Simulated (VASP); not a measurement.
Set up this calculation in VASP 6.6.1, as the native input.

```
Task                   : relaxation of the atoms
Functional             : PBE
Dispersion             : D3(BJ)
Potentials or basis    : VASP PAW PBE potentials, release 64 (Mg, I)
Cutoff                 : 520 eV
k mesh                 : 6 × 6 × 1
Occupations            : gaussian, width 0.02 eV
Spin                   : no spin polarisation
Dipole correction      : yes
Further INCAR settings : ALGO = Normal; EDIFF = 1e-06; IBRION = 2; EDIFFG = -0.01; NSW = 60
```

The structure of MgI2 lies in POSCAR:

```
MgI2
1.0
    4.2005858840      0.0000000000      0.0000000000
   -2.1002929420      3.6378140863      0.0000000000
    0.0000000000      0.0000000000     32.0000000000
Mg I
1 2
Direct
    0.0000000000      0.0000000000      0.5000000000
    0.3333333333      0.6666666667      0.5576169617
    0.3333333333      0.6666666667      0.4423830383
```

The cell was built by a generator and needn't be a form met in nature.

The cell isn't the ideal one: biaxial strain +0.040, atoms relaxed.

These files were run (other wordings do the same):

INCAR

```
SYSTEM = MgI2
ALGO     = Normal         ! electronic algorithm
DIPOL    = 0.5 0.5 0.500
EDIFF    = 1E-6           ! SCF threshold, eV
EDIFFG   = -0.01          ! ionic threshold
ENCUT    = 520            ! plane-wave cutoff, eV
GGA      = PE             ! functional
IBRION   = 2              ! ionic algorithm
IDIPOL   = 3            
ISIF     = 2              ! what is computed and relaxed
ISMEAR   = 0              ! smearing method
IVDW     = 12             ! dispersion correction
LASPH    = .True.         ! aspherical terms in the spheres
LCHARG   = .False.        ! write CHGCAR
LDIPOL   = .True.       
LREAL    = .False.        ! projectors in reciprocal space
LWAVE    = .False.        ! write WAVECAR
NELM     = 100            ! most SCF steps
NSW      = 60             ! ionic steps
PREC     = Accurate       ! precision mode
SIGMA    = 0.02           ! smearing width, eV
```

KPOINTS

```
k-points
0
Gamma
  6 6 1
  0 0 0
```

Potentials or basis: VASP PAW PBE potentials, release 64 (Mg, I).

Launch:

```sh
$ cat potpaw_PBE.64/Mg/POTCAR potpaw_PBE.64/I/POTCAR > POTCAR
$ mpirun -np 1 vasp_std > vasp.out
```

It gave:

* Energy gained by relaxing: 0.7 meV/atom
* Ionic steps: 4
* Band gap on the k mesh: 2.91 eV, direct
* Dispersion energy per atom: -0.216 eV

Caveat: spin-orbit coupling is left out, which moves the levels of the heavy elements.

It took 2.7 min on 1 thread of Intel(R) Xeon(R) Platinum 8488C (Sapphire Rapids), on a shared host, peak memory 0.58 GiB.
